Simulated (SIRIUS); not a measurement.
The system is ZrS2.

```
Zr S
1.0
     3.64649    0.00000    0.00000
    -1.82325    3.15796    0.00000
     0.00000    0.00000    6.68150
Zr S
1 2
Direct
  0.00000 0.00000 0.50000
  0.00000 0.00000 0.15099
  0.00000 0.00000 0.84901
```

The cell was built by a generator and needn't be a form met in nature.

Base run:

```yaml
Program: SIRIUS 7.10.0
Functional: LDA
Potentials_or_basis: PseudoDojo 0.4.1 PBE standard (scalar relativistic)
Cutoff: 915 eV
Density_cutoff: 3659 eV
k_mesh: 6 × 6 × 3
Occupations: fermi-dirac, width 0.05 eV
Spin: no spin polarisation
Hubbard_terms: Zr d U = 4 eV
```

Its results: band gap on the k mesh none (metal or under the smearing width); pressure -2.2 GPa; largest force 0.052 eV/Å.

Task: The run is repeated on the same cell with these changes: hubbard terms from Zr d U = 4 eV to none; hubbard projectors from orthogonalised atomic orbitals to none; start of the occupations from the program's own to none. What comes out?

Result: Band gap on the k mesh none (metal or under the smearing width); pressure -4.9 GPa; largest force 0.690 eV/Å.

Caveats: the potentials were made for another functional, which shifts forces and pressure; U without spin polarisation on a metal has little footing (some runs).

Wall time of the runs with 3 atoms in the input: LDA single point, 1.9 min; LDA+U single point, 3.3 min. They ran on one thread of Arm Neoverse V1. Each time covers all that its run computed. The hosts were shared with other jobs, which can slow a run.
